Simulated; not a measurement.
# Is this CrN structure stable?

The cell was found from a structure generator's guess, not taken from experiment.

These are results of an electronic-structure code, DFT PBE, scalar-relativistic, plane waves, PAW, not measurements. The final run on the 2-atom cell used 420 eV, a Γ-centred 24×24×22 mesh, 0.10 eV smearing and no spin polarisation.

```
CELL_PARAMETERS angstrom
2.67799 0.00000 0.00000
-1.33899 2.31920 0.00000
0.00000 0.00000 2.59395
ATOMIC_POSITIONS crystal
Cr 0.00000 0.00000 0.50000
N 0.66667 0.33333 0.00000
```

The zero of energy is the elements' standard structures at the same level (N₂ as a molecule); no fitted shifts are applied.

**Question.** These tests were run: energy against the elements; random kick, then relaxation without symmetry; phonons at Γ. What do they show?

**Answer.**

```tsv
test	result
energy against the elements	−0.50 eV/atom
random kick, then relaxation without symmetry	returns
phonons at Γ	lowest optical mode 546 cm⁻¹
```

It fails none of these tests. Other phases of the system weren't compared here, so this isn't yet thermodynamic stability. Phonons away from Γ weren't computed.

Trial moments died out on the coarse mesh, so the last step has no spin; another magnetic start might hold. The kick test ran on a coarse mesh. The run for the phonons used a 24×24×22 k mesh and Fermi–Dirac smearing of 0.15 eV.

Wall-clock times, where recorded: PBE single point (2 atoms), 7.4 s; PBE cell relaxation (3 runs, 2 atoms), 4 to 79 s each; PBE phonon run, 3.5 min. They ran on one thread of Intel Xeon Platinum 8259CL (Skylake/Cascade Lake). Each time covers all that its run computed. The hosts were shared with other jobs. The program was a development build.
